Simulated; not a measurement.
DyPd$_{2}$F (P-4m2)

Method: DFT PBE, scalar-relativistic, plane waves, PAW, and for the lanthanide a 4f-in-core norm-conserving potential.

Settings: cutoff 630 eV, Γ-centred mesh 14×14×6 on the computed 4-atom cell, Gaussian smearing of 0.10 eV; no spin polarisation.

The structure is relaxed at this level of theory with its symmetry kept, and needn't be the ground state of this composition.

Space group P-4m2 (No. 115), tetragonal, a = 3.261 Å, c = 7.601 Å. Dy has 4 Pd at 2.65 Å and 4 Dy at 3.26 Å; Pd is surrounded by 2 F at 2.36 Å and 2 Dy at 2.65 Å; F has 4 Pd at 2.36 Å.

| Property | Result |
| --- | --- |
| Volume per atom | 20.21 Å³ |
| Kohn–Sham band gap | none (metal) |
| Density of states at the Fermi level | 1.6 states/eV per cell |

Spin-orbit coupling is left out, which matters for the bands of heavy elements.

Another cell of DyPd2F relaxed alike, in P4/mmm, lies 0.60 eV/atom lower, so this cell isn't the stable form at this level.

The cell was found from a structure generator's guess, not taken from experiment.

The lanthanide is trivalent by construction, without f bands, f moments or other valences.

Wall-clock times with 4 atoms in the input, where recorded: PBE single point, 3.7 min; PBE cell relaxation (2 runs), 4 to 4.8 min each. They ran on one thread of Intel Xeon at 2.7 GHz. The times give a sense of scale, and aren't a controlled comparison. The hosts were shared with other jobs. The program was a development build.
